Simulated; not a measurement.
input.yaml

```yaml
crystal:
  lattice:
    - [2.5775320883, 0.0, 0.0]
    - [-1.2887660441, 2.2322082676, 0.0]
    - [0.0, 0.0, 4.1615553678]
  atoms:
    - { symbol: Co, position: [0.3333333333, 0.6666666667, 0.25], spin: 1.714 }
    - { symbol: Co, position: [0.6666666667, 0.3333333333, 0.75], spin: 1.714 }
hamiltonian:
  xc: revpbe
  pseudopotentials:
    kind: paw
    paw:
      Co: "pseudopotentials/Co.paw"
basis:
  ecutwfc: 420
  fft_grid_basis: typed
kpoints:
  mp_grid: { grid: [23, 23, 13], shift: [0, 0, 0] }
magnetization:
  spin_polarized: true
scf:
  occupations: { method: fermi_dirac, width: 0.05 }
output:
  stress: true
```

Output

```
Engine: dft, x86_64-unknown-linux-gnu
Pseudopotentials: kind: paw
Pseudopotential: Co, paw, valence charge 17, recommended cutoff 420 eV (normal) 
Functional definition: revPBE
  parameter kappa = 1.245
  parameter beta = 0.06672455060314922
  exchange = pbe_x(kappa = kappa, mu = beta*pi^2/3)
  correlation = pbe_c(beta = beta)
Crystal: 2 atoms, lattice volume = 23.944 Å³
Basis set: ecut = 420 eV, 463 PW (Γ)
Bands: 23, of which v1, the nominal top of the filled ones, is band 17 counted from 1 (16 counted from 0)
Symmetry: 24 space group operations
Space group: P63/mmc (ITA 194), of the structure as read, at distance tolerance 2.9e-5 Å
Magnetic group: BNS 194.263 (UNI 1493), of the structure as read, at distance tolerance 2.9e-5 Å
k-points: 392 of 6877
Non-local potential: Co, projectors of the file, l = 0: 3, l = 1: 2, l = 2: 3, l = 3: 1
PAW form: soft (Blöchl's): semilocal exchange-correlation on the pseudo side does not see the compensation charge
PAW frozen core: Co, regenerated for the run's functional, and the local potential with it (the file was generated under x = pbe(κ = 0.804, μ = 0.2195149727645171), c = pbe(β = 0.06672455060314922))
PAW one-centre angular grid: Co, 590 points (default); XC on 64 Gauss nodes
Initial density: superposition of atomic densities (chi_scale 0.1, normalization cell)
Starting moments: Σ|m| = 3.428 μB on 2 of 2 sites
Initial wavefunctions: pseudopotential atomic-orbital guess
Functional: x = revpbe(κ = 1.245, μ = 0.2195149727645171), c = pbe(β = 0.06672455060314922)
SCF iter   1: F=—  HF=-10258.571758 eV  |F-HF|=—  |Δ(HF+E_count)|=         —  Δρ=1.09e-1 (↑8.57e-3 ↓1.09e-1)  dr2=1.55e0  dr2_m=7.15e-1  M=3.623 μB ∫|m|=3.800 μB  β_m=0.30  ethr=3.10e-3  ⟨swp⟩=5.5  Hψ=68056  notcnv=0
Mixer restart at iter 1: flushing history
SCF iter   2: F=—  HF=-10258.138865 eV  |F-HF|=—  |Δ(HF+E_count)|=   4.33e-1  Δρ=5.33e-2 (↑3.52e-2 ↓5.33e-2)  dr2=9.47e-2  dr2_m=4.21e-1  M=3.598 μB ∫|m|=3.830 μB  β_m=0.44  ethr=3.10e-3  ⟨swp⟩=2.5  Hψ=32331  notcnv=0  defer=261
SCF iter   3: F=—  HF=-10258.827334 eV  |F-HF|=—  |Δ(HF+E_count)|=   6.88e-1  Δρ=2.13e-2 (↑1.14e-2 ↓2.13e-2)  dr2=1.83e-2  dr2_m=5.79e-2  M=3.501 μB ∫|m|=3.819 μB  β_m=0.50  ethr=2.79e-4  ⟨swp⟩=2.3  Hψ=30844  notcnv=0  defer=261
SCF iter   4: F=—  HF=-10259.132487 eV  |F-HF|=—  |Δ(HF+E_count)|=   3.05e-1  Δρ=9.97e-3 (↑9.97e-3 ↓6.88e-3)  dr2=3.96e-2  dr2_m=1.09e-3  M=3.444 μB ∫|m|=3.818 μB  β_m=0.75  ethr=5.37e-5  ⟨swp⟩=2.0  Hψ=31508  notcnv=0  defer=232
SCF iter   5: F=—  HF=-10259.199522 eV  |F-HF|=—  |Δ(HF+E_count)|=   6.70e-2  Δρ=2.07e-3 (↑1.45e-3 ↓2.07e-3)  dr2=1.39e-3  dr2_m=6.72e-5  M=3.405 μB ∫|m|=3.804 μB  β_m=0.70  ethr=5.37e-5  ⟨swp⟩=2.0  Hψ=36957  notcnv=0  defer=231
SCF iter   6: F=—  HF=-10259.199456 eV  |F-HF|=—  |Δ(HF+E_count)|=   6.62e-5  Δρ=3.62e-4 (↑3.62e-4 ↓3.29e-4)  dr2=2.87e-5  dr2_m=1.88e-5  M=3.401 μB ∫|m|=3.805 μB  β_m=0.85  ethr=4.08e-6  ⟨swp⟩=1.6  Hψ=23816  notcnv=0  defer=218
SCF iter   7: F=—  HF=-10259.199746 eV  |F-HF|=—  |Δ(HF+E_count)|=   2.90e-4  Δρ=1.54e-4 (↑6.90e-5 ↓1.54e-4)  dr2=1.33e-6  dr2_m=2.29e-6  M=3.397 μB ∫|m|=3.806 μB  β_m=0.85  ethr=8.44e-8  ⟨swp⟩=2.0  Hψ=29535  notcnv=0  defer=218
SCF iter   8: F=—  HF=-10259.199759 eV  |F-HF|=—  |Δ(HF+E_count)|=   1.33e-5  Δρ=8.80e-5 (↑1.74e-5 ↓8.80e-5)  dr2=1.27e-6  dr2_m=3.20e-7  M=3.396 μB ∫|m|=3.806 μB  β_m=0.92  ethr=3.92e-9  ⟨swp⟩=2.1  Hψ=28545  notcnv=0  defer=218
SCF iter   9: F=—  HF=-10259.199759 eV  |F-HF|=—  |Δ(HF+E_count)|=   1.42e-7  Δρ=2.29e-5 (↑8.78e-6 ↓2.29e-5)  dr2=1.38e-7  dr2_m=1.12e-8  M=3.396 μB ∫|m|=3.806 μB  β_m=0.96  ethr=3.75e-9  ⟨swp⟩=1.1  Hψ=18105  notcnv=0  defer=218
SCF iter  10: F=-10259.199759 eV  HF=-10259.199759 eV  |F-HF|=3.13e-9  |Δ(HF+E_count)|=   3.06e-8  Δρ=3.47e-6 (↑1.83e-6 ↓3.47e-6)  dr2=4.43e-9  dr2_m=1.51e-10  M=3.396 μB ∫|m|=3.806 μB  ethr=2.94e-10  ⟨swp⟩=2.4  Hψ=56123  notcnv=0
SCF 1 converged in 10 iterations: F = -10259.199759 eV  dr2 = 4.43e-9
SCF converged after 10 iterations
Magnetization: 3.3961 μB (18.6980 up, 15.3020 down)
Absolute magnetization: 3.8073 μB (∫|ρ↑−ρ↓|, with the PAW one-centre terms)
Spin contamination: 0.0766 ħ² per cell (⟨S²⟩ above its minimum at these occupations)
Per-site moments (μB) at R_I (Å): [(1.7906231003447295, 1.0552418390049596), (1.7906231003447286, 1.0552418390049596)]
Free energy (F): -10259.199759 eV
Harris-Foulkes:  -10259.199759 eV  (|F-HF|=3.13e-9)
Internal energy: -10259.183317 eV  (E = F + TS)
E sigma→0 (E₀):  -10259.191538 eV
Entropy (-TS):   -0.016442 eV (-8.221 meV/atom)
Fermi energy:    16.709371 eV
--- Per-component energies (eV) ---
  E_band       = -553.405469
  E_kinetic    = 901.249857
  E_local      = -5943.507066  (includes V_loc(G=0)·N_el)
  E_nonlocal   = 908.467554
  E_hartree    = 2481.888224
  E_xc         = -316.146566
  E_vxc        = -407.311217  (∫ρ·V_xc dr)
  E_paw        = -3037.265331  (= ΣΔE_a)
  E_vpaw       = -976.087905  (= ΣTr[D̂ρ^β])
  E_aug_tail   = 0.000176  (compensation charges beyond the density's cutoff)
  E_ewald      = -5253.804256
  E_core_change = -0.065908  (= ΣΔE_core)
  E_smearing   = -0.016442  (= −TS)
  E_closure    = -0.000000  (closes the sum)
  Σ components = -10259.199759   (vs F -10259.199759, Δ=0.00e0)
--- Stress (GPa, compression-positive) ---
      -12.890952       0.000000       0.000000
        0.000000     -12.890952       0.000000
        0.000000       0.000000     -12.250477
  P = ⅓ Tr σ = -12.6775 GPa (-126.775 kbar)
```

Cost: the revPBE equation of state behind this (2 atoms in its input) took 43 s on one thread (processor not recorded). The program was a development build.
